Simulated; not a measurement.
## RbLuS2: what a change of element does

All numbers are results of PBE, scalar-relativistic (spin polarisation where moments were expected) in a plane-wave PAW code at 420 eV, Gaussian smearing of 0.05 eV, not measurements.

RbLuS2 was relaxed to zero pressure in the NaFeO2-type structure.

The structure is trigonal, space group R-3m (No. 166). Conventional cell: a = 4.002 Å, b = 4.002 Å, c = 22.989 Å, α = 90.00°, β = 90.00°, γ = 120.00°. Rb (site symmetry -3m) is surrounded by 6 S at 3.32 Å. Lu (site symmetry -3m) is surrounded by 6 S at 2.73 Å. Around S (site symmetry 3m) lie 3 Lu at 2.73 Å. Neighbours are those within 15 % of a site's shortest distance, so a longer bond may be listed from one end only.

Results for RbLuS2: a (Å) 4.002, c (Å) 22.989, V (Å³/atom) 26.57, shortest unlike bond (Å) 2.73, gap (eV) 2.33, B0 (GPa) 44, E_f (eV/atom) -1.82.

Problem. All S is replaced by Se and the cell relaxed again in the same space group. What comes out?

Solution. RbLuSe2: a (Å) 4.169, c (Å) 23.933, V (Å³/atom) 30.03, shortest unlike bond (Å) 2.86, gap (eV) 1.99, B0 (GPa) 37, E_f (eV/atom) -1.68.

The volume changes by +13.0 %, or +4.2 % in mean length, and the shortest unlike bond by 0.13 Å. The bulk modulus goes from 44.0 to 36.7 GPa, as V^−1.5: with like bonding the larger cell is the softer. The formation energy moves by 0.14 eV/atom, so RbLuS2 is the more strongly bound against its own elements.

The heavy elements are treated without spin–orbit coupling. The gaps are differences of one-electron levels. E_f is the formation energy from the elements run alike, at 0 K, without zero-point energy or dispersion between the molecules, chains or layers of the solid elements; it is good to about 0.01 eV/atom as a calculation.

All runs used the PAW datasets of the set soft_2.

Wall time of the runs with 4 atoms in the input, where recorded: PBE fixed-volume relaxation (14 runs), 31 to 52 s each; PBE single point (2 runs), 44 to 48 s each. They ran on 2 threads of Intel Xeon 6975P-C (Granite Rapids) or Intel Xeon Platinum 8375C (Ice Lake). Launch command: `dft run input.yaml --threads 2 --pin off --max-ram 2662MiB --backend cpu --events-out ev --progress --plain --runs-dir out`. Each time covers all that its run computed. The hosts were shared, so the times are rough. The program was a development build.
